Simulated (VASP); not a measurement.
# GaSb (F-43m) in VASP: further runs, part 2 of 2

VASP 6.6.1.

**4. Single point, PBEsol**

File INCAR:

```
SYSTEM = GaSb
PREC = Accurate
ENCUT = 500
EDIFF = 1E-6
ISMEAR = -1
SIGMA = 0.02
LREAL = .False.
LASPH = .True.
NELM = 120
ALGO = Normal
ISIF = 2
LWAVE = .False.
LCHARG = .False.
GGA = PS
NBANDS = 16
GGA_COMPAT = .False.
```

File KPOINTS:

```
regular mesh
0
Gamma
  6 6 6
  0 0 0
```

File POSCAR:

```
GaSb
1.0
    0.0000000000      3.0658848221      3.0658848221
    3.0658848221      0.0000000000      3.0658848221
    3.0658848221      3.0658848221      0.0000000000
Ga Sb
1 1
Direct
    0.0000000000      0.0000000000      0.0000000000
    0.2500000000      0.2500000000      0.2500000000
```

Potentials or basis: VASP PAW PBE potentials, release 64 (Ga_d, Sb).

Started as:

```sh
$ cat potpaw_PBE.64/Ga_d/POTCAR potpaw_PBE.64/Sb/POTCAR > POTCAR
$ mpirun -np 1 vasp_std > vasp.out
```

OUTCAR:

```text
SYSTEM = GaSb
   PREC = Accurate
   ENCUT = 500
   EDIFF = 1E-6
   ISMEAR = -1
   LREAL = .False.
   LASPH = .True.
   NELM = 120
   ISIF = 2
   GGA = PS

 ion  position               nearest neighbor table
   1  0.000  0.000  0.000-   2 2.66   2 2.66   2 2.66   2 2.66
   2  0.250  0.250  0.250-   1 2.66   1 2.66   1 2.66   1 2.66

  LATTYP: Found a face centered cubic cell.
 ALAT       =     6.1317696442

  Lattice vectors:

 A1 = (   0.0000000000,   3.0658848221,   3.0658848221)
 A2 = (   3.0658848221,   0.0000000000,   3.0658848221)
 A3 = (   3.0658848221,   3.0658848221,   0.0000000000)

Analysis of symmetry for initial positions (statically):
=====================================================================
 Subroutine PRICEL returns:
 Original cell was already a primitive cell.

 Routine SETGRP: Setting up the symmetry group for a
 face centered cubic supercell.

 Subroutine GETGRP returns: Found 24 space group operations
 (whereof 24 operations were pure point group operations)
 out of a pool of 48 trial point group operations.

The static configuration has the point symmetry T_d .

Analysis of symmetry for dynamics (positions and initial velocities):
=====================================================================
 Subroutine PRICEL returns:
 Original cell was already a primitive cell.

 Routine SETGRP: Setting up the symmetry group for a
 face centered cubic supercell.

 Subroutine GETGRP returns: Found 24 space group operations
 (whereof 24 operations were pure point group operations)
 out of a pool of 48 trial point group operations.

The dynamic configuration has the point symmetry T_d .

 Subroutine INISYM returns: Found 24 space group operations
 (whereof 24 operations are pure point group operations),
 and found     1 'primitive' translations

----------------------------------------------------------------------------------------

                                     Primitive cell

  volume of cell :      57.6365

  direct lattice vectors                    reciprocal lattice vectors
     0.000000000  3.065884822  3.065884822    -0.163085057  0.163085057  0.163085057
     3.065884822  0.000000000  3.065884822     0.163085057 -0.163085057  0.163085057
     3.065884822  3.065884822  0.000000000     0.163085057  0.163085057 -0.163085057

  length of vectors
     4.335815896  4.335815896  4.335815896     0.282471604  0.282471604  0.282471604

  position of ions in fractional coordinates (direct lattice)
     0.000000000  0.000000000  0.000000000
     0.250000000  0.250000000  0.250000000

  ion indices of the primitive-cell ions
   primitive index   ion index
                 1           1
                 2           2

----------------------------------------------------------------------------------------

 KPOINTS: regular mesh

Automatic generation of k-mesh.
 Grid dimensions read from file:
 generate k-points for:    6    6    6

 Generating k-lattice:

  Cartesian coordinates                     Fractional coordinates (reciprocal lattice)
    -0.027180843  0.027180843  0.027180843     0.166666667  0.000000000  0.000000000
     0.027180843 -0.027180843  0.027180843     0.000000000  0.166666667  0.000000000
     0.027180843  0.027180843 -0.027180843     0.000000000  0.000000000  0.166666667

  Length of vectors
     0.047078601  0.047078601  0.047078601

  Shift w.r.t. Gamma in fractional coordinates (k-lattice)
     0.000000000  0.000000000  0.000000000

 Subroutine IBZKPT returns following result:
 ===========================================

 Found     16 irreducible k-points:

 Following reciprocal coordinates:
            Coordinates               Weight
  0.000000  0.000000  0.000000      1.000000
  0.166667  0.000000  0.000000      8.000000
  0.333333  0.000000  0.000000      8.000000
  0.500000  0.000000  0.000000      4.000000
  0.166667  0.166667  0.000000      6.000000
  0.333333  0.166667  0.000000     24.000000
[... 8 lines left out ...]
 -0.333333  0.333333  0.166667     24.000000
 -0.333333  0.500000  0.166667     12.000000
   k-points           NKPTS =     16   k-points in BZ     NKDIM =     16   number of bands    NBANDS=     16
   number of dos      NEDOS =    301   number of ions     NIONS =      2
   total plane-waves  NPLWV =  32768
   dimension x,y,z NGX =    32 NGY =   32 NGZ =   32
   dimension x,y,z NGXF=    64 NGYF=   64 NGZF=   64
   ions per type =               1   1
   NGX,Y,Z   is equivalent  to a cutoff of  12.27, 12.27, 12.27 a.u.
   NGXF,Y,Z  is equivalent  to a cutoff of  24.54, 24.54, 24.54 a.u.
 SYSTEM =  GaSb
   PREC   = accura    normal or accurate (medium, high low for compatibility)
   ISTART =      0    job   : 0-new  1-cont  2-samecut
   ICHARG =      2    charge: 1-file 2-atom 10-const
   ISPIN  =      1    spin polarized calculation?
   LNONCOLLINEAR =      F non collinear calculations
   LSORBIT =      F    spin-orbit coupling
   LASPH  =      T    aspherical Exc in radial PAW
   ENCUT  =  500.0 eV  36.75 Ry    6.06 a.u.   7.91  7.91  7.91*2*pi/ulx,y,z
   NELM   =    120;   NELMIN=  2; NELMDL= -5     # of ELM steps
   EDIFF  = 0.1E-05   stopping-criterion for ELM
   LREAL  =      F    real-space projection
   EDIFFG = 0.1E-04   stopping-criterion for IOM
   NSW    =      0    number of steps for IOM
   IBRION =     -1    ionic relax: 0-MD 1-quasi-New 2-CG
   NFREE  =      0    steps in history (QN), initial steepest desc. (CG)
   ISIF   =      2    stress and relaxation
   ISYM   =      2    0-nonsym 1-usesym 2-fastsym
   POTIM  = 0.5000    time-step for ionic-motion
   TEBEG  =    0.0;   TEEND  =   0.0 temperature during run
   PSTRESS=    0.0 pullay stress
   NELECT =      18.0000    total number of electrons
   NUPDOWN=      -1.0000    fix difference up-down
   EMIN   =  10.00;   EMAX   =-10.00  energy-range for DOS
   EFERMI =   0.00;   METHOD = LEGACY
   ISMEAR =    -1;   SIGMA  =   0.02  broadening in eV -4-tet -1-fermi 0-gaus
   EFERMI_NEDOS =   21; number of points for ismear=-14 and -15
   IALGO  =     38    algorithm
   IMIX   =      4    mixing-type and parameters
     AMIX     =   0.40;   BMIX     =  1.00
     AMIX_MAG =   1.60;   BMIX_MAG =  1.00
  volume/ion in A,a.u.               =      28.82       194.48
  Fermi-wavevector in a.u.,A,eV,Ry     =   1.110708  2.098933 16.785125  1.233672
  Thomas-Fermi vector in A             =   2.247263
   LORBIT       =      0    0 simple, 1 ext, 2 COOP (PROOUT), +10 PAW based schemes
   GGA     = PS    functional components
   LHFCALC =     F    Hartree Fock is set to
   AEXX    =    0.0000 exact exchange contribution
   IVDW    =     0    specifies the selected vdW correction
   LEPSILON=     F    determine dielectric tensor
   LRPA    =     F    only Hartree local field effects (RPA)
 non-spin polarized calculation
  energy-cutoff  :      500.00
  volume of cell :       57.64
 maximum number of plane-waves:      1484
   NGX = 15   NGY = 15   NGZ = 15

 number of electron      17.9999989 magnetization

 Free energy of the ion-electron system (eV)
  ---------------------------------------------------
  ext. energy  EPLUGINS =         0.00000000
  ---------------------------------------------------
  free energy    TOTEN  =        -8.12168762 eV

  energy without entropy =       -8.12131539  energy(sigma->0) =       -8.12150150

 E-fermi :   4.6854     XC(G=0):  -9.2325

 val. band max:        4.6707409995   @ k =   0.0000   0.0000   0.0000
 cond. band min:       5.0010876851   @ k =   0.5000   0.0000   0.0000
 fundamental gap:      0.3303466856
 Fermi energy:         4.6853732395

 k-point     1 :       0.0000    0.0000    0.0000
  band No.  band energies     occupation
      1     -10.3189      2.00000
      2     -10.3189      2.00000
      3     -10.3189      2.00000
      4     -10.2698      2.00000
      5     -10.2698      2.00000
      6      -6.7866      2.00000
[... 8 lines left out ...]
     15      13.2535      0.00000
     16      13.2535      0.00000
[... 267 lines left out ...]
 k-point    16 :      -0.3333    0.5000    0.1667
  band No.  band energies     occupation
      1     -10.3588      2.00000
      2     -10.3004      2.00000
      3     -10.2960      2.00000
      4     -10.2776      2.00000
      5     -10.2681      2.00000
      6      -4.3176      2.00000
[... 8 lines left out ...]
     15      14.6413      0.00000
     16      15.9630      0.00000

------------------------ aborting loop because EDIFF is reached ----------------------------------------

  FORCE on cell =-STRESS in cart. coord.  units (eV):
  Direction    XX          YY          ZZ          XY          YZ          ZX
  --------------------------------------------------------------------------------------
  -------------------------------------------------------------------------------------
  Total       -0.1103684     -0.1103684     -0.1103684      0.0000000      0.0000000     -0.0000000
  in kB       -3.0680177     -3.0680177     -3.0680177      0.0000000      0.0000000     -0.0000000
  external PRESSURE =      -3.0680177 kB  Pullay stress =       0.0000000 kB

 VOLUME and BASIS-vectors are now :
 -----------------------------------------------------------------------------
  energy-cutoff  :      500.00
  volume of cell :       57.64
      direct lattice vectors                 reciprocal lattice vectors
     0.000000000  3.065884822  3.065884822    -0.163085057  0.163085057  0.163085057
     3.065884822  0.000000000  3.065884822     0.163085057 -0.163085057  0.163085057
     3.065884822  3.065884822  0.000000000     0.163085057  0.163085057 -0.163085057

 POSITION                                       TOTAL-FORCE (eV/Angst)
 -----------------------------------------------------------------------------------
      0.00000      0.00000      0.00000         0.000000      0.000000      0.000000
      1.53294      1.53294      1.53294        -0.000000     -0.000000     -0.000000
 -----------------------------------------------------------------------------------
    total drift:                                0.000000      0.000000      0.000000

  FREE ENERGIE OF THE ION-ELECTRON SYSTEM (eV)
  ---------------------------------------------------
  free  energy   TOTEN  =        -8.1216876213 eV

  energy  without entropy=       -8.1213153857  energy(sigma->0) =       -8.12150150
```

stdout:

```text
POSCAR found type information on POSCAR GaSb
 POSCAR found :  2 types and       2 ions
 scaLAPACK will be used
 -----------------------------------------------------------------------------
|                                                                             |
|                                                                             |
|     You enforced a specific xc type in the INCAR file but a different       |
|     I HOPE YOU KNOW WHAT YOU ARE DOING!                                     |
|                                                                             |
 -----------------------------------------------------------------------------

 LDA part: xc-table for (Slater+PW92), standard interpolation
 POSCAR, INCAR and KPOINTS ok, starting setup
 FFT: planning ... GRIDC
 FFT: planning ... GRID_SOFT
 FFT: planning ... GRID
 WAVECAR not read
 entering main loop
```

Wall time 11 s (1 thread of Intel Xeon 8481C, shared host); peak memory 0.17 GiB.

What came out:

- Free energy: -8.1217 eV
- Pressure: -0.3 GPa
- Band gap on the k mesh: zero (filled and empty bands touch)

Caveat: semilocal functionals underestimate gaps, and a narrow one can read as zero; the PAW data sets were made with another functional, which shifts forces and pressure a little; spin-orbit coupling is left out, which moves the levels of the heavy elements.

**5. The runs side by side**

| level | k mesh | smearing | gap on the mesh (eV) | pressure (GPa) |
| --- | --- | --- | --- | --- |
| PBE | 6 × 6 × 6 | methfessel-paxton 0.5 eV | none | 2.1 |
| PBE | 6 × 6 × 6, shifted | fermi-dirac 0.02 eV | 0.56 | 2.0 |
| PBEsol | 6 × 6 × 6 | fermi-dirac 0.02 eV | none | -0.3 |

Alike in all rows: task single point; potentials or basis VASP PAW PBE potentials, release 64 (Ga_d, Sb); no spin polarisation; cell as given; cutoff (eV) 500.

The pressure there spans -0.3 GPa (PBEsol) to 2.1 GPa (PBE); a positive pressure means that this level wants a larger cell, a negative one a smaller.

Caveats: semilocal functionals underestimate gaps, and a narrow one can read as zero; spin-orbit coupling is left out, which moves the levels of the heavy elements; a shifted mesh leaves out Γ, where band edges can lie (at least some runs); the PAW data sets were made with another functional, which shifts forces and pressure a little (at least some runs).

Total energies depend on the potentials used, so only differences within one code and one set of settings carry meaning.

**6. Comparison with measurements**

Step 4. Against the measured gap of GaSb, 0.811 eV (direct; 4.2 K; a printed reference work, data compilation), the calculated 0.00 eV is off by -0.81 eV. Spin-orbit coupling on Ga, Sb is left out. The value is that of PBEsol on a finite k mesh, which can miss the band edges, without temperature or zero-point motion. Semilocal functionals fall short of measured gaps as a rule.

The gap in the log of VASP goes by the Fermi energy; the results here count the filled bands.